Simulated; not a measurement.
An Al vacancy in zincblende AlN, 63 atoms, charge 0

All numbers come from an electronic-structure code (PAW, plane waves, no spin–orbit coupling) at the single k point (¼, ¼, ¼) without its symmetry partners. The atoms were relaxed with PBEsol in a fixed cell; other functionals are single points on those atoms unless said otherwise. The valence top and gap of the host come from its small cell on a dense mesh, with the band extrema sought between the mesh points, lined up by the mean potential, PBEsol gap 3.19 eV, HSE06 gap 4.55 eV.

Relaxed structure:

```
CELL_PARAMETERS angstrom
8.75544 0.00000 0.00000
0.00000 8.75544 0.00000
0.00000 0.00000 8.75544
ATOMIC_POSITIONS crystal
Al 0.00014 0.99950 0.00003
Al 0.00041 0.99980 0.49997
Al 0.00038 0.49946 0.00024
Al 0.00001 0.49919 0.49970
Al 0.50004 0.99978 0.00028
Al 0.49981 0.99941 0.49971
Al 0.49977 0.49917 0.99993
Al 0.24978 0.24917 0.99941
Al 0.24954 0.24896 0.49801
Al 0.24932 0.74946 0.00068
Al 0.24931 0.74939 0.50198
Al 0.75004 0.24871 0.00072
Al 0.75003 0.24868 0.50198
Al 0.75034 0.74974 0.99977
Al 0.75338 0.75280 0.49592
Al 0.24980 0.99893 0.24970
Al 0.24932 0.00015 0.74999
Al 0.24944 0.49742 0.24942
Al 0.24937 0.50145 0.74983
Al 0.75005 0.00018 0.24924
Al 0.75035 0.99927 0.75029
Al 0.75004 0.50149 0.24920
Al 0.75329 0.49532 0.75327
Al 0.99955 0.24916 0.24967
Al 0.00079 0.24870 0.74999
Al 0.00078 0.74950 0.24922
Al 0.99984 0.74975 0.75027
Al 0.49796 0.24890 0.24942
Al 0.50205 0.24874 0.74985
Al 0.50209 0.74938 0.24924
Al 0.49601 0.75271 0.75324
N 0.12506 0.12442 0.12493
N 0.12431 0.12368 0.62487
N 0.12424 0.62437 0.12414
N 0.12385 0.62506 0.62557
N 0.62496 0.12363 0.12416
N 0.62567 0.12325 0.62556
N 0.62569 0.62506 0.12378
N 0.64515 0.64451 0.64503
N 0.37456 0.37395 0.12402
N 0.36237 0.36176 0.63766
N 0.37489 0.87516 0.12412
N 0.37443 0.87520 0.62554
N 0.87581 0.37430 0.12410
N 0.87581 0.37380 0.62554
N 0.87534 0.87473 0.12494
N 0.87635 0.87577 0.62560
N 0.37456 0.12348 0.37447
N 0.37490 0.12364 0.87564
N 0.36214 0.63731 0.36207
N 0.37445 0.62504 0.87575
N 0.87579 0.12358 0.37479
N 0.87536 0.12446 0.87526
N 0.87583 0.62505 0.37434
N 0.87630 0.62507 0.87621
N 0.12406 0.37395 0.37449
N 0.12427 0.37433 0.87563
N 0.12424 0.87516 0.37480
N 0.12504 0.87474 0.87525
N 0.63804 0.36144 0.36195
N 0.62562 0.37381 0.87577
N 0.62563 0.87521 0.37435
N 0.62567 0.87574 0.87623
```

Chemical potentials μ are those of reference phases of the elements at zero temperature by the same functional (the usual solids, diamond for C, grey Sn, and the molecules H2, N2, O2, F2, Cl2, Br2 and S8).

```
functional  E(defect) − E(host) − Σ nμ + q·E_VBM (eV)  monopole (eV)  alignment (eV)  formation energy at E_F = VBM (eV)         moment (μB)                         wall time, shared host
    PBEsol                                       9.55           0.00            0.00                                9.55  1.0 (absolute 3.1)  51 s on 7 threads of Neoverse-V2 (relaxation)
     HSE06                                       9.98           0.00            0.00                                9.98  1.0 (absolute 3.3)            4.4 min on 7 threads of Neoverse-V2
```

HSE06 one-electron levels near the gap (the ten most localised at most), from the host's valence top:

| level (eV) | spin | filling | atoms sharing it | element of the atom with most weight |
| --- | --- | --- | --- | --- |
| -0.26 | down | 1.00 | 31.5 | spread |
| -0.26 | up | 1.00 | 34.1 | spread |
| -0.23 | down | 1.00 | 34.5 | spread |
| -0.19 | up | 1.00 | 33.2 | spread |
| -0.12 | down | 1.00 | 35.8 | spread |
| 0.20 | up | 1.00 | 7.5 | N |
| 1.33 | down | 1.00 | 5.4 | N |
| 2.34 | up | 0.00 | 2.2 | N |
| 2.52 | down | 0.00 | 3.7 | N |
| 2.74 | down | 0.00 | 2.4 | N |

PBEsol tends to spread a hole over several anions where a hybrid would trap it on one, and single points on PBEsol atoms lack that distortion.

All elements are taken at their own reference at once; growth conditions shift these energies, within the limits that competing phases set.

One k point and a cell of this size can leave errors of several tenths of an eV in such numbers.
